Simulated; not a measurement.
All numbers below come from DFT PBE, scalar-relativistic, plane waves, PAW. Several structures of AsSe₄ were relaxed, and the powder pattern of one of them was computed from 10° to 70° in 2θ (λ = 1.5406 Å; lines under 1 % are left out).

Cu Kα1 powder pattern (kinematic, no thermal factors).
| 2θ (°) | relative intensity |
| --- | --- |
| 21.80 | 21 |
| 22.84 | 5 |
| 24.71 | 4 |
| 31.78 | 23 |
| 33.19 | 20 |
| 33.90 | 100 |
| 35.30 | 30 |
| 40.67 | 16 |
| 42.46 | 40 |
| 44.45 | 5 |
| 46.66 | 20 |
| 50.55 | 4 |
| 50.68 | 16 |
| 50.73 | 13 |
| 51.52 | 4 |
| 52.06 | 4 |
| 53.50 | 1 |
| 55.80 | 3 |
| 56.32 | 14 |
| 57.05 | 9 |
| 58.45 | 8 |
| 59.83 | 13 |
| 61.07 | 7 |
| 66.41 | 3 |
| 69.14 | 6 |
| 69.67 | 2 |

Question: Which structure gives it?
A.

Space group Im-3m (No. 229). a = 6.268 Å, b = 6.268 Å, c = 6.268 Å, α = 90.00°, β = 90.00°, γ = 90.00°
```csv
atom,site,symmetry,x,y,z
As,2a,m-3m,0.0000,0.0000,0.0000
Se,8c,.-3m,0.2500,0.2500,0.2500
```

B.

Space group Cmmm (No. 65). a = 7.199 Å, b = 8.146 Å, c = 3.890 Å, α = 90.00°, β = 90.00°, γ = 90.00°
| atom | site | symmetry | x | y | z |
| --- | --- | --- | --- | --- | --- |
| As | 2a | mmm | 0.0000 | 0.0000 | 0.0000 |
| Se | 4h | 2mm | 0.7438 | 0.0000 | 0.5000 |
| Se | 4i | m2m | 0.5000 | 0.8264 | 0.0000 |

C.

Space group I-43m (No. 217). a = 6.447 Å, b = 6.447 Å, c = 6.447 Å, α = 90.00°, β = 90.00°, γ = 90.00°
```
atom  site  symmetry       x       y       z
  As    2a      -43m  0.0000  0.0000  0.0000
  Se    8c       .3m  0.2155  0.2155  0.2155
```

Answer: B. Its strongest line, at 2θ = 33.90°, has d = λ/(2 sin θ) = 2.642 Å and is the (2 0 1) reflection of the conventional Cmmm cell with a = 7.199 Å, b = 8.146 Å, c = 3.890 Å. The others have their strongest lines at 40.7° (A); 39.5° (C).

The cells needn't be stable.
